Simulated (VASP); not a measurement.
# Settings for CClF₃: anharmonic free energy of a molecule in internal coordinates

CClF₃, molecule in box, 5 atoms in the cell. PBE, thermodynamic integration from a harmonic reference in internal coordinates; PAW potentials F, C, Cl (PBE set). VASP 6.6.1.

Wanted: anharmonic free energy within 3 meV a molecule.

Temperature (K): 300; Force field (from an earlier run): trained on the fly.

POSCAR:
```
CClF3
   1.00000000000000
     8.5000000000000000    0.0000000000000000    0.0000000000000000
     0.0000000000000000    8.5000000000000000    0.0000000000000000
     0.0000000000000000    0.0000000000000000    8.5000000000000000
  F               C               Cl
     3     1     1
Direct
     0.5294498141268210    0.5706583198409341    0.5930673595570376
     0.3907693720499256    0.3847245746741502    0.4806292880167916
     0.6477975749096357    0.3661522482905379    0.4902922431369945
     0.5264125216952188    0.4672023525328278    0.4724072927909770
     0.5402354372183973    0.5660331046615462    0.2916450064981917
```

The series start from Coupling points: 3; Time per coupling point (ps): 10. Each series keeps the choices made before it, and each single choice may use up half of a tolerance.

## Coupling points

| Coupling points | Anharmonic free energy (meV a molecule) | Time (s) |
|---|---|---|
| 1 | 5.3 | 5.1 |
| 3 | 4.7 | 15 |
| 5 | 4.4 | 24 |
| 8 (reference) | 4.6 | 43 |

## Time per coupling point (ps)

| Time per coupling point (ps) | Anharmonic free energy (meV a molecule) | Time (s) |
|---|---|---|
| 1 | 3.1 | 1.2 |
| 3 | 5.5 | 2.4 |
| 10 | 5.3 | 5.1 |
| 40 | 4.4 | 23 |
| 150 (reference) | 4.8 | 84 |

## Question

The rows run from the loosest to the tightest. For each series: choose the loosest value from which every tighter one stays within half of the tolerance.

## Answer

- Coupling points: 1
- Time per coupling point (ps): 3

## All choices together

| Input | Anharmonic free energy (meV a molecule) |
|---|---|
| chosen settings | 5.5 |
| reference settings throughout | 4.7 |

The tolerance is met.

## The input

INCAR:
```
PREC = Normal
ENCUT = 400
ISYM = 0
ISMEAR = 0
SIGMA = 0.05
LWAVE = False
LCHARG = False
ML_LMLFF = True
ML_MODE = run
NWRITE = 0
IBRION = 0
ISIF = 2
TEBEG = 300
POTIM = 0.7
RANDOM_SEED = 891798 0 0
MDALGO = 1
ANDERSEN_PROB = 0.014
TILAMBDA = 0.5
NSW = 4290
ML_OUTBLOCK = 10
```

KPOINTS:
```
k-points
0
Gamma
  1 1 1
```

ICONST:
```
R 1 4 3
R 2 4 3
R 3 4 3
R 4 5 3
A 5 4 1 3
A 5 4 3 3
A 5 4 2 3
A 1 4 3 3
A 1 4 2 3
A 3 4 2 3
```

Commands:
```
cat potpaw_PBE.64/F/POTCAR potpaw_PBE.64/C/POTCAR potpaw_PBE.64/Cl/POTCAR > POTCAR
cp ../ML_FF ML_FF
cp ../HESSEMAT HESSEMAT
cp ../POSCAR.min POSCAR
mpirun -np 4 vasp_gam > vasp.out
```

Limits: ML_FF is the force field of an earlier training run on this subject; POSCAR.min is its relaxed minimum; HESSEMAT holds the Hessian at that minimum; forces come from a force field fitted to DFT on this subject alone; the box is small, so the result also holds how the molecule's energy changes with its orientation towards its periodic images, which isn't anharmonicity.

The chosen input took VASP 6.6.1 2.4 s on 4 cores (Intel Xeon 6975P-C (Granite Rapids)), a shared host.
